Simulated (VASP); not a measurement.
GaBi in VASP 6.6.1, relaxation

INCAR

```
NELM = 120
ISIF = 3
LWAVE = .FALSE.
LCHARG = .FALSE.
GGA = CA
ENCUT = 600
LREAL = .FALSE.
IBRION = 2
PREC = Accurate
EDIFF = 1E-7
EDIFFG = -0.01
LASPH = .TRUE.
NBANDS = 21
NSW = 40
SIGMA = 0.02
ISMEAR = -1
```

KPOINTS

```
KPOINTS created by Atomic Simulation Environment
0
Gamma
6 6 6
0 0 0
```

POSCAR

```
Ga Bi
 1.0000000000000000
    -0.0000000000000000    3.2285644225715813    3.2285644225715813
     3.2285644225715813    0.0000000000000000    3.2285644225715813
     3.2285644225715813    3.2285644225715813    0.0000000000000000
 Ga  Bi
   1   1
Cartesian
  0.0000000000000000 -0.0000000000000000 -0.0000000000000000
  1.6142822112857904  1.6142822112857904  1.6142822112857904
```

The recommended LDA PAW datasets give the neutral cell 28 valence electrons.

Command

```
mpirun -np 1 vasp_std
```

**Question.** Predict the outcome of this run.

**Answer.** It converged. Results: relaxed cell vector lengths 4.435, 4.435, 4.435 Å; relaxed cell volume 61.70 Å³.

OSZICAR

```
N       E                     dE             d eps       ncg     rms          rms(c)
DAV:   1     0.233162291718E+03    0.23316E+03   -0.15958E+04   696   0.198E+03
DAV:   2     0.147763512042E+02   -0.21839E+03   -0.21390E+03   702   0.452E+02
DAV:   3    -0.734599090463E+01   -0.22122E+02   -0.22011E+02   772   0.136E+02
DAV:   4    -0.801280592660E+01   -0.66682E+00   -0.66643E+00   819   0.255E+01
DAV:   5    -0.804342927439E+01   -0.30623E-01   -0.30622E-01   916   0.491E+00    0.171E+00
DAV:   6    -0.798893590742E+01    0.54493E-01   -0.53731E-02   951   0.310E+00    0.972E-01
DAV:   7    -0.796492994311E+01    0.24006E-01   -0.34919E-02   787   0.179E+00    0.148E-01
DAV:   8    -0.796498231349E+01   -0.52370E-04   -0.51596E-03   777   0.818E-01    0.608E-02
DAV:   9    -0.796507794867E+01   -0.95635E-04   -0.32948E-04   780   0.240E-01    0.190E-02
DAV:  10    -0.796507794083E+01    0.78435E-08   -0.72872E-05   850   0.114E-01    0.612E-03
...
       N       E                     dE             d eps       ncg     rms          rms(c)
DAV:   1    -0.806500032372E+01   -0.40630E-01   -0.79467E-01   852   0.136E+01    0.108E+00
DAV:   2    -0.803264444049E+01    0.32356E-01   -0.59182E-02   881   0.398E+00    0.461E-01
DAV:   3    -0.802586842005E+01    0.67760E-02   -0.19447E-02   950   0.193E+00    0.868E-02
DAV:   4    -0.802559719588E+01    0.27122E-03   -0.65266E-04   747   0.303E-01    0.593E-02
DAV:   5    -0.802544521220E+01    0.15198E-03   -0.17124E-04   777   0.119E-01    0.134E-02
DAV:   6    -0.802544419178E+01    0.10204E-05   -0.28784E-05   922   0.776E-02    0.674E-03
DAV:   7    -0.802544170940E+01    0.24824E-05   -0.11110E-05   798   0.493E-02    0.107E-03
DAV:   8    -0.802544171070E+01   -0.12988E-08   -0.50234E-07   752   0.736E-03
   3 F= -.80254417E+01 E0= -.80248357E+01  d E =-.603631E-01
```

```csv
ionic step,ΔE (meV/atom),volume (Å³),largest force (eV/Å),pressure (GPa),electronic steps
1,0.0,67.31,0.000,-3.17,13
2,-29.6,61.03,0.000,0.51,11
3,-30.2,61.70,0.000,0.01,8
```

On sound settings the LDA relaxation ends at 61.77 Å³.

Time and hardware: the VASP run behind this (2 atoms in its input) took 23 s on one MPI rank of Intel Xeon 6975P-C. The host was shared with other jobs.
